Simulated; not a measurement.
The calculation used DFT PBE, scalar-relativistic, plane waves, PAW. All cells share a 420 eV cutoff and Γ-centred k meshes spaced about 0.3 Å⁻¹ or finer (0.25 for metals, 2π included). No spin polarisation.

Temperature and zero-point effects are left out.

Two forms of CsSrCd3As3 were relaxed alike.

A.

```cif
data_structure
_symmetry_space_group_name_H-M 'P-3m1'
_symmetry_Int_Tables_number 164
_cell_length_a 4.5801
_cell_length_b 4.5801
_cell_length_c 27.0731
_cell_angle_alpha 90.000
_cell_angle_beta 90.000
_cell_angle_gamma 120.000
_cell_volume 491.84
loop_
_atom_site_label
_atom_site_type_symbol
_atom_site_symmetry_multiplicity
_atom_site_Wyckoff_symbol
_atom_site_fract_x
_atom_site_fract_y
_atom_site_fract_z
_atom_site_occupancy
Cs1 Cs 2 c 0.00000 0.00000 0.65280 1
Sr1 Sr 2 c 0.00000 0.00000 0.86548 1
Cd1 Cd 2 d 0.33333 0.66667 0.77465 1
Cd2 Cd 2 d 0.66667 0.33333 0.96310 1
Cd3 Cd 2 d 0.66667 0.33333 0.46278 1
As1 As 2 d 0.66667 0.33333 0.78792 1
As2 As 2 d 0.33333 0.66667 0.93171 1
As3 As 2 d 0.33333 0.66667 0.43253 1
```

B.

```cif
data_structure
_symmetry_space_group_name_H-M 'P3m1'
_symmetry_Int_Tables_number 156
_cell_length_a 4.5502
_cell_length_b 4.5502
_cell_length_c 13.7011
_cell_angle_alpha 90.000
_cell_angle_beta 90.000
_cell_angle_gamma 120.000
_cell_volume 245.66
loop_
_atom_site_label
_atom_site_type_symbol
_atom_site_symmetry_multiplicity
_atom_site_Wyckoff_symbol
_atom_site_fract_x
_atom_site_fract_y
_atom_site_fract_z
_atom_site_occupancy
Cs1 Cs 1 a 0.00000 0.00000 0.58897 1
Sr1 Sr 1 a 0.00000 0.00000 0.01667 1
Cd1 Cd 1 c 0.66667 0.33333 0.82219 1
Cd2 Cd 1 b 0.33333 0.66667 0.36288 1
Cd3 Cd 1 c 0.66667 0.33333 0.21355 1
As1 As 1 b 0.33333 0.66667 0.83372 1
As2 As 1 c 0.66667 0.33333 0.41293 1
As3 As 1 b 0.33333 0.66667 0.14009 1
```

**Question.** Which is lower in energy, and by how much?

**Answer.** B is lower, by 9 meV/atom. A has space group P-3m1 (No. 164), 30.7 Å³/atom and no gap on its mesh; B has space group P3m1 (No. 156), 30.7 Å³/atom and no gap. Counting As atoms around Cd, Cs and Sr (those within 1.25 times the shortest such distance or 1.15 times the sum of covalent radii, 1.27 where that leaves under three; a plus sign parts nearer from farther groups; a slash parts the counts of unlike sites), A has Cs 3, Sr 6, Cd 3/4 and B has Cs 3+3, Sr 3+3, Cd 3/3+1/4. In A, around Cs lie 3 As at 3.51 Å and 6 Cd at 4.10–4.23 Å; Sr has 6 As at 3.20–3.38 Å and 6 Cd at 3.61–3.74 Å; Cd on its first site is surrounded by 3 As at 2.67 Å, 3 Sr at 3.61 Å and 3 Cs at 4.23 Å; As on its first site is surrounded by 3 Cd at 2.67 Å and 3 Sr at 3.38 Å; 4 more sites not described. In B, Cs is surrounded by 3 As at 3.57 Å, 6 Cd at 4.06–4.14 Å and 3 As at 4.26 Å; Sr is surrounded by 3 As at 3.12 Å, 3 As at 3.63 Å and 6 Cd at 3.74–3.77 Å; Cd on its first site has 3 As at 2.63 Å, 3 Sr at 3.74 Å and 3 Cs at 4.14 Å; around As on its first site lie 3 Cd at 2.63 Å and 3 Sr at 3.63 Å; 4 more sites not described. Both come from trial cells of a structure search, whose lowest cell (P6_3mc, 30.3 Å³/atom) lies 28 meV/atom below the lower of the two.

The k mesh leaves some 4 meV/atom of noise in the energy of each metallic cell. The zero gap of P3m1 may come from the functional, which often closes small gaps, or the cell may be a true semimetal. Cells relaxed within their symmetry can be saddle points. Some candidate types were left out of the draw beforehand, so a known form may be missing.

Cost: 3 of the runs behind this (PBE cell relaxation; inputs of 8 to 16 atoms) took 3.5 to 16 min of wall time each, on 4 threads of Arm Neoverse N1. Launch command: `dft run input.yaml --threads 4 --pin off --max-ram 10240MiB --backend cpu --events-out ev --progress --plain --runs-dir out`. The hosts were shared, so the times are rough. The program was a development build.
